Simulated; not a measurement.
KScBP₂HO₉ at a changed volume — electric field gradients

The cell is a measured structure from the Crystallography Open Database (COD), relaxed with PBE at fixed cell and then changed (volume scaled by 0.98).

```
CELL_PARAMETERS angstrom
5.23423 0.00000 0.00000
0.47781 8.20447 0.00000
1.48976 0.17309 8.19661
ATOMIC_POSITIONS crystal
K 0.72008 0.32257 0.11792
K 0.27992 0.67743 0.88208
Sc 0.27844 0.19652 0.80094
Sc 0.72156 0.80348 0.19906
B 0.10596 0.26790 0.43999
B 0.89404 0.73210 0.56001
H 0.40552 0.11941 0.47678
H 0.59448 0.88059 0.52322
P 0.19476 0.57327 0.30036
P 0.80524 0.42673 0.69964
P 0.21320 0.05906 0.19176
P 0.78680 0.94094 0.80824
O 0.03388 0.41036 0.79064
O 0.96612 0.58964 0.20936
O 0.02503 0.15269 0.33117
O 0.97497 0.84731 0.66883
O 0.06762 0.91710 0.14932
O 0.93238 0.08290 0.85068
O 0.13242 0.66382 0.46509
O 0.86758 0.33618 0.53491
O 0.27642 0.17890 0.04692
O 0.72358 0.82110 0.95308
O 0.26189 0.39148 0.33959
O 0.73811 0.60852 0.66041
O 0.27418 0.18772 0.54443
O 0.72582 0.81228 0.45557
O 0.44215 0.63421 0.19920
O 0.55785 0.36579 0.80080
O 0.46502 0.00553 0.25462
O 0.53498 0.99447 0.74538
```

Atom numbers follow the list; atoms alike are taken as one site, whose name carries the number of the first.

Level of theory: DFT, PBE, plane waves and PAW, scalar-relativistic, 420 eV cutoff, Γ-centred 4×3×3 k-points, Fermi–Dirac smearing 0.02 eV.

Conventions: |V_zz| ≥ |V_yy| ≥ |V_xx|, η = (V_xx − V_yy)/V_zz, C_Q = eQV_zz/h. Directions are in the Cartesian axes of the cell vectors above, for the atom listed; none is given where the gradient is under 0.02 or η is above 0.95.

```tsv
site	first atom	first shell	V_zz (10²¹ V/m²)	η	direction of V_zz (x, y, z)
K	1	10 O at 2.79–3.09 Å	1.00	0.86	-0.13 0.76 -0.64
Sc	3	6 O at 2.05–2.15 Å	1.19	0.69	-0.28 0.70 0.65
B	5	4 O at 1.45–1.48 Å	0.29	0.43	0.76 0.41 -0.50
H	7	1 O at 0.97 Å; also 1 O at 2.07 Å	4.05	0.11	-0.59 0.60 0.54
P9	9	4 O at 1.52–1.56 Å	2.41	0.95	–
P11	11	4 O at 1.51–1.57 Å	2.34	0.31	-0.55 0.47 0.69
O13	13	1 P at 1.52 Å, 1 Sc at 2.12 Å, angle 125°; also 2 K at 2.80–3.01 Å	8.21	0.24	0.85 -0.16 0.50
O15	15	1 B at 1.46 Å, 1 P at 1.57 Å, angle 125°; also 1 K at 2.87 Å	11.14	0.59	-0.12 0.63 0.76
O17	17	1 P at 1.51 Å, 1 Sc at 2.06 Å, angle 145°; also 1 K at 3.03 Å	8.78	0.19	0.64 0.75 0.17
O19	19	1 B at 1.45 Å, 1 P at 1.56 Å, angle 133°	12.03	0.36	-0.35 0.48 0.80
O21	21	1 P at 1.54 Å, 1 Sc at 2.05 Å, angle 141°; also 2 K at 2.83–3.04 Å	8.52	0.12	-0.06 -0.59 0.81
O23	23	1 B at 1.48 Å, 1 P at 1.55 Å, angle 131°; also 1 K at 2.79 Å	11.61	0.48	0.06 0.93 -0.37
O25	25	1 H at 0.97 Å, 1 B at 1.46 Å, 1 Sc at 2.15 Å	-12.64	0.87	0.62 0.77 -0.16
O27	27	1 P at 1.52 Å, 1 Sc at 2.08 Å, angle 142°; also 2 K at 2.91–2.92 Å	8.67	0.25	0.79 0.34 -0.51
O29	29	1 P at 1.54 Å, 1 Sc at 2.08 Å; also 1 H at 2.07 Å, 1 K at 3.09 Å	8.28	0.28	0.90 -0.32 0.30
```

At O13, O17, O21, O27 and O29 V_zz points along the shorter of its two bonds, to P (within 5°) in each case. At O15, O19 and O23 V_zz runs parallel to the line that joins its two neighbours (within 7°) in each case. At H V_zz points along its bond to O (within 2°).

At this changed cell the PBE pressure is 6 GPa. The atoms aren't relaxed in the changed cell (largest force 0.4 eV/Å). Where η is near 1 the sign of V_zz means little.

Hardware: 1 thread of Intel Xeon Platinum 8559C (Emerald Rapids) (x86_64; 48 cores open to the job, memory cap 3.0 GiB, no GPU), a shared host with a load of 0.4 a core. Wall time 51 s, CPU time 51 s, peak memory 1.1 GiB.
